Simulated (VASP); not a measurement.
# PbS: G0W0, by functional

PbS, Fm-3m (no. 225), 2 atoms in the cell.

| Functional | Quasiparticle gap on the mesh (eV) | Gap of the starting point on the mesh (eV) | Quasiparticle gap at the zone centre (eV) | Starting gap at the zone centre (eV) | Correction of the gap between the band edges on the mesh (eV) |
|---|---|---|---|---|---|
| LDA | 0.65 | 0.20 | 7.32 | 7.23 | 0.44 |
| PBE | 0.68 | 0.36 | 7.37 | 7.38 | 0.32 |
| PBEsol | 0.68 | 0.25 | 7.39 | 7.33 | 0.43 |
| r2SCAN | 0.84 | 0.63 | 7.61 | 7.90 | 0.21 |
| HSE06 | 0.92 | 0.83 | 8.00 | 8.61 | 0.09 |
| PBE0 | 1.16 | 1.49 | 8.35 | 9.36 | -0.34 |
| HSE03 | 0.86 | 0.68 | 7.90 | 8.34 | 0.17 |
| SCAN | 0.81 | 0.59 | 7.54 | 7.62 | 0.22 |

Limits: spin-orbit coupling is left out, which can change the gap by several tenths of an eV or more with Pb; the gaps are those between levels on the mesh, so a band edge that lies off it isn't seen.

## Input of the first row

INCAR.step1:
```
  PREC = Accurate
  ENCUT = 300
  ISMEAR = 0
  SIGMA = 0.05
  LASPH = T
  LREAL = F
  GGA = CA
  ALGO = Normal
  EDIFF = 1E-8
  NELM = 150
  LWAVE = T
  LCHARG = F
  KPAR = 4
```

INCAR.step2, as INCAR.step1 but for:
```
- ALGO = Normal
- NELM = 150
+ ALGO = Exact
+ NELM = 1
+ ISTART = 1
+ NBANDS = 252
+ LOPTICS = T
```

INCAR.step3:
```
  PREC = Accurate
  ENCUT = 300
  ISMEAR = 0
  SIGMA = 0.05
  LASPH = T
  LREAL = F
  GGA = CA
  ALGO = EVGW0
  NBANDS = 252
  NBANDSGW = 15
  ENCUTGW = 160
  NOMEGA = 96
  PRECFOCK = Fast
  ISTART = 1
  LWAVE = F
  LCHARG = F
  NELMGW = 1
  OMEGAMAX = 20
  KPAR = 4
```

KPOINTS:
```
k-points
0
Gamma
  4 4 4
```

POSCAR:
```
PbS
1.0
    0.0000000000      2.9657500000      2.9657500000
    2.9657500000      0.0000000000      2.9657500000
    2.9657500000      2.9657500000      0.0000000000
Pb S
1 1
Direct
    0.0000000000      0.0000000000      0.0000000000
    0.5000000000      0.5000000000      0.5000000000
```

Commands (each step's output is kept before the next begins):
```
cat potpaw_LDA.64/Pb_d_GW/POTCAR potpaw_LDA.64/S_GW/POTCAR > POTCAR
cp INCAR.step1 INCAR
mpirun -np 4 vasp_std > vasp.out
cp INCAR.step2 INCAR
mpirun -np 4 vasp_std > vasp.out
cp INCAR.step3 INCAR
mpirun -np 4 vasp_std > vasp.out
```

Changes of the last row against the first:
```
(all steps)
- GGA = CA
+ METAGGA = SCAN
+ LMIXTAU = True
- cat potpaw_LDA.64/Pb_d_GW/POTCAR potpaw_LDA.64/S_GW/POTCAR > POTCAR
+ cat potpaw_PBE.64/Pb_d_GW/POTCAR potpaw_PBE.64/S_GW/POTCAR > POTCAR
```

VASP 6.6.1 took 90 s on 4 cores (Intel Xeon 6975P-C (Granite Rapids)), a shared host.
